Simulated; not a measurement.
## What a trial cell of Se₃O relaxes into

Theory: DFT PBE, scalar-relativistic, plane waves, PAW. Cutoff 420 eV, Γ-centred k mesh, Gaussian smearing, no spin polarisation in the final step.

Se₃O was placed on the anti-ReO3 structure type (Pm-3m, No. 221), with O in place of Re, Se in place of O, at a guessed volume.

```
Se O
1.0
     4.77008    0.00000    0.00000
     0.00000    4.77008    0.00000
     0.00000    0.00000    4.77008
Se O
3 1
Cartesian
  2.3850 0.0000 0.0000
  0.0000 2.3850 0.0000
  0.0000 0.0000 2.3850
  0.0000 0.0000 0.0000
```

Cell and atoms relax at zero pressure; the relaxation can't lower the symmetry of the start. After a coarse first stage the cell is made exact in the group found at 0.06 Å.

The zero of energy is the elements' standard structures at the same level (O₂ as a molecule); no fitted shifts are applied.

Which crystal results?

It keeps Pm-3m (No. 221). The result has the ReO3 structure. Conventional cell: a = 4.460 Å. Se is coordinated by 2 O at 2.23 Å; O has 6 Se at 2.23 Å.

```xyz
4
Lattice="4.4596 0.0000 0.0000 0.0000 4.4596 0.0000 0.0000 0.0000 4.4596" Properties=species:S:1:pos:R:3 pbc="T T T"
Se    2.2298    0.0000    0.0000
Se    0.0000    2.2298    0.0000
Se    0.0000    0.0000    2.2298
O     0.0000    0.0000    0.0000
```

What are its volume, energy, density and gap?

The volume per atom is 22.17 Å³ and the density is 4.74 g/cm³. The energy over the elements is 0.69 eV/atom and the gap on the 10×10×10 mesh is 0 eV (a metal).

The final run used a 10×10×10 mesh on its 4-atom cell and 0.10 eV smearing. The k mesh leaves about 4 meV/atom of noise in metals. A structure relaxed within its symmetry needn't be a true minimum. The steps took roughly 19 core-seconds in all.

Cost: 3 runs of about 0.32 core-minutes in all, on Intel Xeon 6975P-C (Granite Rapids) (shared hosts).